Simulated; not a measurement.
## Harmonic thermodynamics of Cu₃Pt

Level of theory: DFT PBE, scalar-relativistic, plane waves, PAW. Cutoff 420 eV, 12×12×12 k-points (Γ-centred), Fermi-Dirac smearing of 0.15 eV. No spin polarisation. Phonons by linear response, acoustic sum rule imposed.

Equilibrium structure at this level:
```cif
data_structure
_symmetry_space_group_name_H-M 'P 1'
_symmetry_Int_Tables_number 1
_cell_length_a 3.7279
_cell_length_b 3.7279
_cell_length_c 3.7279
_cell_angle_alpha 90.000
_cell_angle_beta 90.000
_cell_angle_gamma 90.000
_cell_volume 51.81
loop_
_atom_site_label
_atom_site_type_symbol
_atom_site_fract_x
_atom_site_fract_y
_atom_site_fract_z
_atom_site_occupancy
Cu1 Cu 0.00000 0.50000 0.50000 1
Cu2 Cu 0.50000 0.00000 0.50000 1
Cu3 Cu 0.50000 0.50000 0.00000 1
Pt1 Pt 0.00000 0.00000 0.00000 1
```

It comes from a database structure that was distorted and then relaxed. In a metal, frequencies and elastic constants depend on the k mesh and the smearing, soft modes and shear constants most. Spin–orbit coupling is left out, which matters for heavy elements. The q mesh is coarse, so values between its points are rough.

Force constants from linear response on a 2×2×2 q mesh, interpolated to a fine mesh.

Phonon density of states, in bins of 5 cm⁻¹:
| bin centre (cm⁻¹) | share of modes (%) |
| --- | --- |
| 2.5 | 0.0 |
| 7.5 | 0.0 |
| 12.5 | 0.0 |
| 17.5 | 0.0 |
| 22.5 | 0.1 |
| 27.5 | 0.1 |
| 32.5 | 0.2 |
| 37.5 | 0.2 |
| 42.5 | 0.3 |
| 47.5 | 0.4 |
| 52.5 | 0.5 |
| 57.5 | 0.7 |
| 62.5 | 0.9 |
| 67.5 | 1.2 |
| 72.5 | 2.8 |
| 77.5 | 4.0 |
| 82.5 | 3.2 |
| 87.5 | 1.8 |
| 92.5 | 1.5 |
| 97.5 | 1.7 |
| 102.5 | 3.7 |
| 107.5 | 4.2 |
| 112.5 | 3.5 |
| 117.5 | 2.8 |
| 122.5 | 3.2 |
| 127.5 | 2.8 |
| 132.5 | 1.9 |
| 137.5 | 1.1 |
| 142.5 | 1.1 |
| 147.5 | 1.8 |
| 152.5 | 2.7 |
| 157.5 | 3.2 |
| 162.5 | 2.8 |
| 167.5 | 3.8 |
| 172.5 | 3.7 |
| 177.5 | 5.6 |
| 182.5 | 3.7 |
| 187.5 | 2.6 |
| 192.5 | 1.0 |
| 197.5 | 1.3 |
| 202.5 | 3.2 |
| 207.5 | 5.1 |
| 212.5 | 6.4 |
| 217.5 | 4.7 |
| 222.5 | 2.3 |
| 227.5 | 1.4 |
| 232.5 | 0.8 |
| 237.5 | 0.1 |

Question: How much zero-point energy does an atom carry?

Answer: 27.9 meV.

Question: How large are the vibrational entropy and heat capacity at 300 K?

Answer: S = 4.27 k_B and C_V = 2.86 k_B per atom, 95 % of the Dulong–Petit value.

Question: Tabulate them against temperature.

Answer:
| T (K) | F_vib (meV/atom) | S (k_B/atom) | C_V (k_B/atom) |
| --- | --- | --- | --- |
| 100 | 23.3 | 1.46 | 2.05 |
| 200 | 3.0 | 3.14 | 2.70 |
| 300 | -29.2 | 4.27 | 2.86 |
| 400 | -69.7 | 5.10 | 2.92 |
| 500 | -116.6 | 5.76 | 2.95 |
| 600 | -168.7 | 6.30 | 2.96 |
| 700 | -224.9 | 6.76 | 2.97 |
| 800 | -284.9 | 7.15 | 2.98 |
| 900 | -348.1 | 7.50 | 2.98 |
| 1000 | -414.1 | 7.82 | 2.99 |

Time and hardware: the PBE phonon run behind this needed 57 min of wall time on one thread of Arm Neoverse V1, with a peak memory of 1.8 GiB. Launch command: `dft run input.yaml --threads 1 --pin off --max-ram 2560MiB --backend cpu --events-out ev --progress --plain --runs-dir out`. The host was shared with other jobs. The program was a development build.
